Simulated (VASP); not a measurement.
A run of VASP 6.6.1 is set up as follows.

Contents of INCAR:

```
SYSTEM = CdTe
ALGO     = Fast           ! electronic algorithm
DIPOL    = 0.5 0.5 0.285
EDIFF    = 1E-7           ! SCF threshold, eV
ENCUT    = 520            ! plane-wave cutoff, eV
GGA      = PE             ! functional
IDIPOL   = 3            
ISIF     = 2              ! what is computed and relaxed
ISMEAR   = 0              ! smearing method
IVDW     = 12             ! dispersion correction
LASPH    = .True.         ! aspherical terms in the spheres
LCHARG   = .True.         ! write CHGCAR
LDIPOL   = .True.       
LELF     = .True.         ! ELF
LREAL    = .False.        ! projectors in reciprocal space
LVACPOTAV= .True.       
LVHAR    = .True.       
LWAVE    = .False.        ! write WAVECAR
NBANDS   = 16             ! bands
NELM     = 100            ! most SCF steps
PREC     = Accurate       ! precision mode
SIGMA    = 0.1            ! smearing width, eV
```

The input KPOINTS:

```
k-points
0
Gamma
  18 18 1
  0 0 0
```

The input POSCAR:

```
CdTe
1.0
    3.0379961166      0.0000000000      0.0000000000
    0.0000000000      3.0379961166      0.0000000000
    0.0000000000      0.0000000000     31.5700002400
Cd Te
1 1
Direct
    0.0000000000      0.0000000000      0.2383793255
    0.5000000000      0.5000000000      0.3317822160
```

Potentials or basis: VASP PAW PBE potentials, release 64 (Cd, Te).

The run is started by

```console
$ cat potpaw_PBE.64/Cd/POTCAR potpaw_PBE.64/Te/POTCAR > POTCAR
$ mpirun -np 1 vasp_std > vasp.out
```

**Question.** Predict the work function of the lower face.

**Answer.** 4.05 eV.

**Question.** Estimate the dispersion energy per atom.

**Answer.** -0.278 eV.

Forces in eV/Å, atoms in the order of the input:
```
Cd   0.000  0.000 -0.007
Te   0.000  0.000  0.007
```

Spin-orbit coupling is left out, which matters for the levels of Te.

Run time: the PBE+D3(BJ) single point behind this (2 atoms in its input) needed 4.6 min (wall time) on one MPI rank of Intel Xeon Platinum 8488C (Sapphire Rapids). The host was shared with other jobs, which can slow a run.
